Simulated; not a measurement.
Theory: DFT PBE, scalar-relativistic, plane waves, PAW. Cutoff 420 eV, Γ-centred 12×12×2 mesh (12-atom cell), Gaussian smearing of 0.02 eV, no spin polarisation.

Formation energies are uncorrected and refer to the elements' standard structures at the same level. The references include black phosphorus.

Task: Give a relaxed trial structure of a trigonal semiconductor made of Al, Ga and P, with a gap near 1.4 eV, a formation energy near −0.46 eV/atom and about 21 Å³ per atom, in a cell of 12 atoms.

Result: AlGa5P6, space group P3m1 (No. 156). Al has 4 P at 2.38–2.39 Å; around Ga on its first site lie 4 P at 2.38–2.39 Å; around Ga on its second site lie 4 P at 2.38–2.39 Å; around P on its first site lie 4 Ga at 2.38–2.39 Å; 8 more sites not described.

```
CELL_PARAMETERS angstrom
3.88293 0.00000 0.00000
-1.94147 3.36272 0.00000
0.00000 0.00000 19.18228
ATOMIC_POSITIONS crystal
Al 0.33333 0.66667 0.66633
Ga 0.66667 0.33333 0.16665
Ga 0.66667 0.33333 0.50013
Ga 0.66667 0.33333 0.83336
Ga 0.33333 0.66667 0.99996
Ga 0.33333 0.66667 0.33334
P 0.66667 0.33333 0.29141
P 0.66667 0.33333 0.62493
P 0.66667 0.33333 0.95805
P 0.33333 0.66667 0.12471
P 0.33333 0.66667 0.45810
P 0.33333 0.66667 0.79103
```

* Volume per atom: 20.87 Å³
* Density: 3.72 g/cm³
* Formation energy: −0.457 eV/atom
* Gap on the 12×12×2 mesh of the 12-atom cell: 1.37 eV

It was reached by relaxing an invented guess, and it needn't be the stable form of this composition. Other answers may fit too; this one was computed.

Kohn–Sham gaps at this level usually fall short of measured ones. The reference form of P is held partly by dispersion forces, which this level lacks. A later test with randomly moved atoms came back to the same energy, though modes that don't fit the test's cell weren't probed.

Wall time of the runs with 12 atoms in the input, where recorded: PBE single point, 4.7 s; PBE cell relaxation (2 runs), 22 to 95 s each. They ran on 4 threads of Intel Xeon at 2.5 GHz (Skylake/Cascade Lake). Launch command: `dft run input.yaml --threads 4 --pin off --max-ram 8192MiB --backend cpu --events-out ev --progress --plain --runs-dir out`. Each time covers all that its run computed. The hosts were shared, so the times are rough. The program was a development build.
